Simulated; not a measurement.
Level of theory: DFT PBE, scalar-relativistic, plane waves, PAW, and for the lanthanide a 4f-in-core norm-conserving potential. Cutoff 770 eV, Γ-centred meshes of about 0.25 Å⁻¹ or finer for metals and 0.3 Å⁻¹ for insulators (2π included), Gaussian smearing. No spin polarisation.

A search over trial structures of ErBe gave this relaxed cell.

```cif
data_structure
_symmetry_space_group_name_H-M 'Pm-3m'
_symmetry_Int_Tables_number 221
_cell_length_a 3.3689
_cell_length_b 3.3689
_cell_length_c 3.3689
_cell_angle_alpha 90.000
_cell_angle_beta 90.000
_cell_angle_gamma 90.000
_cell_volume 38.23
loop_
_atom_site_label
_atom_site_type_symbol
_atom_site_symmetry_multiplicity
_atom_site_Wyckoff_symbol
_atom_site_fract_x
_atom_site_fract_y
_atom_site_fract_z
_atom_site_occupancy
Er1 Er 1 b 0.50000 0.50000 0.50000 1
Be1 Be 1 a 0.00000 0.00000 0.00000 1
```

Q: Is this structure dynamically stable?

A: As far as tested, yes. The phonons on a 4×4×4 q mesh of the computed 2-atom cell show no imaginary mode. (Phonon run: 16×16×16 k mesh, Gaussian smearing of 0.10 eV.) After random moves of the atoms it relaxes back. The optical modes at Γ lie at 347 cm⁻¹, and the highest mode on the mesh lies at 389 cm⁻¹. The cell is of the caesium chloride type. Er is surrounded by 8 Be at 2.92 Å and 6 Er at 3.37 Å; around Be lie 8 Er at 2.92 Å and 6 Be at 3.37 Å. The phonon run warned that its eigensolver hadn't fully converged.

Phonons of metals hang on the k mesh and the smearing.

The lanthanide is trivalent by construction, without f bands, f moments or other valences.

Wall time of the runs, where recorded: PBE cell relaxation (2 atoms), 76 s on one thread; PBE phonon run, 33 min on 3 threads. They ran on Intel Xeon at 2.5 GHz (Skylake/Cascade Lake). Launch command of the longer: `dft run input.yaml --threads 3 --pin off --max-ram 8448MiB --backend cpu --events-out ev --progress --plain --runs-dir out`. Each time covers all that its run computed. The hosts were shared with other jobs. The program was a development build.
